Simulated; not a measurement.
Input

```yaml
crystal:
  lattice:
    - [4.3927441251, 0.0, 0.0]
    - [-2.1963720626, 3.8042280046, 0.0]
    - [0.0, 0.0, 2.6938778654]
  atoms:
    - { symbol: Rh, position: [0.0, 0.0, 0.0] }
    - { symbol: Rh, position: [0.3333333333, 0.6666666667, 0.5] }
    - { symbol: Rh, position: [0.6666666667, 0.3333333333, 0.5] }
hamiltonian:
  xc: pbesol
  pseudopotentials:
    kind: paw
    paw:
      Rh: "pseudopotentials/Rh.paw"
basis:
  ecutwfc: 420
  fft_grid_basis: typed
kpoints:
  mp_grid: { grid: [10, 10, 13], shift: [0, 0, 0] }
magnetization:
  spin_polarized: false
scf:
  occupations: { method: fermi_dirac, width: 0.1 }
  lower_state_search: "off"
output:
  stress: true
  write_density: true
  write_potential: true
  elf: true
  volumetric_format: npy
```

Output

```
Warning: the record states the generating functional pbe (its physics header spells it `PBE`), which answers neither for hamiltonian.xc's functional nor for the pbesol family's — results may be inconsistent (PPs are generated against a specific XC)
Engine: dft, x86_64-unknown-linux-gnu
Pseudopotentials: kind: paw
Pseudopotential: Rh, paw, valence charge 17, recommended cutoff 420 eV (normal) 
Functional definition: PBEsol
  exchange = pbesol_x
  correlation = pbesol_c
Crystal: 3 atoms, lattice volume = 45.017 Å³
Basis set: ecut = 420 eV, 903 PW (Γ)
Bands: 31, of which v1, the nominal top of the filled ones, is band 26 counted from 1 (25 counted from 0)
Symmetry: 24 space group operations
Space group: P6/mmm (ITA 191), of the structure as read, at distance tolerance 3.6e-5 Å
k-points: 98 of 1300
Non-local potential: Rh, projectors of the file, l = 0: 3, l = 1: 2, l = 2: 2, l = 3: 1
PAW form: soft (Blöchl's): semilocal exchange-correlation on the pseudo side does not see the compensation charge
PAW frozen core: Rh, regenerated for the run's functional, and the local potential with it (the file was generated under x = pbe(κ = 0.804, μ = 0.2195149727645171), c = pbe(β = 0.06672455060314922))
PAW one-centre angular grid: Rh, 590 points (default); XC on 64 Gauss nodes
Initial density: superposition of atomic densities (neutral atoms: chi_scale 0, normalization atom), corrected by the library's trained network
Initial wavefunctions: pseudopotential atomic-orbital guess
Functional: x = pbesol(κ = 0.804, μ = 0.12345679012345678), c = pbesol(β = 0.046)
SCF iter   1: F=—  HF=-19015.402563 eV  |F-HF|=—  |Δ(HF+E_count)|=         —  Δρ=1.30e-2  dr2=6.92e-2  ethr=1.77e-3  ⟨swp⟩=5.1  Hψ=10211  notcnv=0
SCF iter   2: F=—  HF=-19015.395706 eV  |F-HF|=—  |Δ(HF+E_count)|=   6.86e-3  Δρ=7.49e-3  dr2=2.96e-2  ethr=1.36e-4  ⟨swp⟩=1.0  Hψ=3822  notcnv=0
SCF iter   3: F=—  HF=-19015.390707 eV  |F-HF|=—  |Δ(HF+E_count)|=   5.00e-3  Δρ=7.43e-4  dr2=4.10e-4  ethr=5.80e-5  ⟨swp⟩=2.6  Hψ=4251  notcnv=0
SCF iter   4: F=—  HF=-19015.390715 eV  |F-HF|=—  |Δ(HF+E_count)|=   8.17e-6  Δρ=5.95e-4  dr2=9.20e-5  ethr=8.04e-7  ⟨swp⟩=2.5  Hψ=5240  notcnv=0
SCF iter   5: F=—  HF=-19015.390698 eV  |F-HF|=—  |Δ(HF+E_count)|=   1.75e-5  Δρ=5.69e-5  dr2=8.24e-7  ethr=1.80e-7  ⟨swp⟩=2.1  Hψ=5001  notcnv=0
SCF iter   6: F=-19015.390698 eV  HF=-19015.390698 eV  |F-HF|=6.28e-9  |Δ(HF+E_count)|=   1.87e-7  Δρ=7.94e-6  dr2=9.58e-9  ethr=1.96e-10  ⟨swp⟩=8.2  Hψ=19542  notcnv=0
SCF 1 converged in 6 iterations: F = -19015.390698 eV  dr2 = 9.58e-9
SCF converged after 6 iterations
Free energy (F): -19015.390698 eV
Harris-Foulkes:  -19015.390698 eV  (|F-HF|=6.28e-9)
Internal energy: -19015.187870 eV  (E = F + TS)
E sigma→0 (E₀):  -19015.289284 eV
Entropy (-TS):   -0.202828 eV (-67.609 meV/atom)
Fermi energy:    19.875471 eV
--- Per-component energies (eV) ---
  E_band       = -367.657982
  E_kinetic    = 1713.115111
  E_local      = -5038.704200  (includes V_loc(G=0)·N_el)
  E_nonlocal   = 1071.236613
  E_hartree    = 1765.826324
  E_xc         = -658.261582
  E_vxc        = -829.114338  (∫ρ·V_xc dr)
  E_paw        = -10572.049805  (= ΣΔE_a)
  E_vpaw       = -815.845637  (= ΣTr[D̂ρ^β])
  E_aug_tail   = 0.002524  (compensation charges beyond the density's cutoff)
  E_ewald      = -7297.181454
  E_core_change = 0.828599  (= ΣΔE_core)
  E_smearing   = -0.202828  (= −TS)
  E_closure    = -0.000000  (closes the sum)
  Σ components = -19015.390698   (vs F -19015.390698, Δ=0.00e0)
--- Stress (GPa, compression-positive) ---
      -17.502557       0.000000       0.000000
        0.000000     -17.502557       0.000000
        0.000000       0.000000     -16.980865
  P = ⅓ Tr σ = -17.3287 GPa (-173.287 kbar)
--- Band table (eV; the first three rows and the last of 98) ---
  k-point 0: bands = ["-58.7231", "-58.6003", "-58.5193", "-26.8643", "-26.8643", "-26.5301", "-26.5301", "-26.3540", "-26.2507", "-26.2507", "-26.2288", "-26.1821", "12.4270", "14.5819", "16.5611", "16.5836", "16.5836", "16.6131", "16.6131", "16.9197", "17.6446", "17.6446", "18.3967", "18.3967", "18.4644", "18.4644", "20.5614", "20.5614", "27.8311", "27.8311", "27.8536"]
  k-point 1: bands = ["-58.7207", "-58.5983", "-58.5175", "-26.8618", "-26.8618", "-26.5241", "-26.5241", "-26.3744", "-26.2531", "-26.2527", "-26.2527", "-26.2032", "12.5777", "14.7269", "16.4635", "16.4635", "16.5041", "16.5041", "16.7645", "17.0649", "17.5197", "17.5197", "18.4654", "18.4654", "18.5921", "18.5921", "20.4893", "20.4893", "27.9836", "27.9836", "28.0105"]
  k-point 2: bands = ["-58.7140", "-58.5927", "-58.5126", "-26.8551", "-26.8551", "-26.5069", "-26.5069", "-26.4306", "-26.3202", "-26.2612", "-26.2588", "-26.2588", "13.0055", "15.1317", "16.1110", "16.1110", "16.2232", "16.2232", "17.3542", "17.4062", "17.4062", "17.5036", "18.4326", "18.4326", "18.9315", "18.9315", "20.3316", "20.3316", "28.3326", "28.3326", "28.4994"]
  k-point 97: bands = ["-58.6309", "-58.6162", "-58.4887", "-26.9354", "-26.6408", "-26.6354", "-26.6247", "-26.6129", "-26.5550", "-26.3202", "-26.3136", "-26.3033", "14.4015", "15.2988", "15.7160", "15.8219", "16.0437", "16.2533", "16.7263", "17.2527", "17.7941", "18.0756", "18.7425", "20.1849", "20.4703", "20.5838", "20.8948", "22.3484", "24.1738", "25.2596", "27.6617"]
```

Time and hardware: the PBEsol equation of state behind this (3 atoms in its input) took 2.4 s on 2 threads (processor not recorded). The program was a development build.
